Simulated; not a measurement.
Relaxed sheet of ZnS (a trial structure of the antiPbO type):

```
CELL_PARAMETERS angstrom
3.94552 0.00000 0.00000
0.00000 3.94552 0.00000
0.00000 0.00000 30.00000
ATOMIC_POSITIONS crystal
Zn 0.00000 0.00000 0.50000
Zn 0.50000 0.50000 0.50000
S 0.00000 0.50000 0.54534
S 0.50000 0.00000 0.45466
```

Level of theory: DFT PBE+D3(BJ), scalar-relativistic, plane waves, PAW. Plane waves to 420 eV, a k mesh through Γ of 6×6×1 on the computed 4-atom cell and Gaussian smearing (0.02 eV); no spin polarisation. The sheet is isolated along c (Coulomb cut-off).

Atoms relax at each strain; stress is positive in compression. Unstrained: gap 2.92 eV, thickness 2.720 Å.

Q: How does it respond to biaxial strain of -4, -2, +2, +4, +7 %?

A:
```tsv
strain (%)	ΔE (meV/cell)	σxx (N/m)	σyy (N/m)	gap	thickness (Å)
-4	88.2	2.51	2.51	3.06 eV	2.866
-2	20.8	1.12	1.12	3.12 eV	2.795
+2	18.5	-0.91	-0.91	2.68 eV	2.641
+4	69.7	-1.64	-1.64	2.38 eV	2.558
+7	195.9	-2.42	-2.42	1.87 eV	2.416
```

Wall time of the runs with 4 atoms in the input, where recorded: PBE+D3(BJ) cell relaxation, 10 s; PBE+D3(BJ) relaxation (5 runs), 17 to 26 s each. They ran on 2 threads of Arm Neoverse V2. Each time covers all that its run computed. The hosts were shared, and the program was a development build.
